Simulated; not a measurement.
Theory: DFT PBE, scalar-relativistic, plane waves, PAW. Settings: cutoff 420 eV, Γ-centred meshes spaced at most about 0.3 Å⁻¹, and about 0.25 Å⁻¹ or finer for metals (2π included), Gaussian smearing. No spin polarisation.

These are static total energies at zero pressure.

Two relaxed structures of In₃GaSb₂N₂:

A.

```yaml
crystal:
  lattice:
    - [3.33690, 0.00000, 0.00000]
    - [-1.66845, 2.88984, 0.00000]
    - [0.00000, 0.00000, 17.92295]
  atoms:
    - { symbol: In, position: [0.66667, 0.33333, 0.52418] }
    - { symbol: In, position: [0.33333, 0.66667, 0.18034] }
    - { symbol: In, position: [0.33333, 0.66667, 0.86338] }
    - { symbol: Ga, position: [0.00000, 0.00000, 0.02239] }
    - { symbol: Sb, position: [0.66667, 0.33333, 0.69679] }
    - { symbol: Sb, position: [0.33333, 0.66667, 0.34260] }
    - { symbol: N, position: [0.00000, 0.00000, 0.13108] }
    - { symbol: N, position: [0.33333, 0.66667, 0.98924] }
```

B.

```yaml
crystal:
  lattice:
    - [3.37885, -4.33798, 0.00000]
    - [3.37885, 4.33798, 0.00000]
    - [0.00000, 0.00000, 6.34069]
  atoms:
    - { symbol: In, position: [0.50000, 0.00000, 0.61478] }
    - { symbol: In, position: [0.50000, 0.50000, 0.95246] }
    - { symbol: In, position: [0.00000, 0.50000, 0.61478] }
    - { symbol: Ga, position: [0.00000, 0.00000, 0.91406] }
    - { symbol: Sb, position: [0.76643, 0.23357, 0.20850] }
    - { symbol: Sb, position: [0.23357, 0.76643, 0.20850] }
    - { symbol: N, position: [0.76025, 0.76025, 0.74346] }
    - { symbol: N, position: [0.23975, 0.23975, 0.74346] }
```

Question: Which would you expect to be lower, and how large is the difference?

Answer: A is lower, by 142 meV/atom. A has space group P3m1 (No. 156), 21.6 Å³/atom and no gap on its mesh; B has space group Cmm2 (No. 35), 23.2 Å³/atom and no gap. Counting N or Sb atoms around Ga and In (for each partner element, those within 1.25 times its shortest distance or 1.15 times the sum of covalent radii, where it is the nearest in units of that sum or under 1.3; a plus sign parts groups by distance over the sum of covalent radii; a slash parts the counts of unlike sites), A has In 1+3/4, Ga 4 and B has In 4, Ga 4. Even the lower one lies +0.07 eV/atom against the reference forms of the elements (uncorrected), a margin that errors in the energy of the gaseous reference can exceed. In A, In on its first site has 1 Sb at 3.09 Å, 6 In at 3.34 Å and 3 Sb at 3.78 Å; Ga is surrounded by 4 N at 1.95–2.02 Å; Sb on its first site has 1 In at 3.09 Å, 6 Sb at 3.34 Å and 3 In at 3.55 Å; N on its first site has 1 Ga at 1.95 Å and 3 In at 2.12 Å; 4 more sites not described. In B, In on a site of symmetry 2 is surrounded by 2 N at 2.32 Å and 2 Sb at 3.08 Å; Ga is surrounded by 2 N at 1.95 Å and 2 Sb at 2.76 Å; around Sb lie 1 Ga at 2.76 Å, 1 In at 2.82 Å, 2 In at 3.08 Å and 2 Sb at 3.39 Å; N is surrounded by 1 Ga at 1.95 Å and 3 In at 2.20–2.32 Å; 1 more site not described. Both come from invented guesses.

No dispersion correction is applied, so the spacing and binding between layers, chains or molecules are poorly described (P3m1), and this can change margins and order among such cells. These runs have no spin–orbit coupling, which can matter for Sb. The zero gap of P3m1, Cmm2 may come from the functional, which often closes small gaps. Cells relaxed within their symmetry can be saddle points.
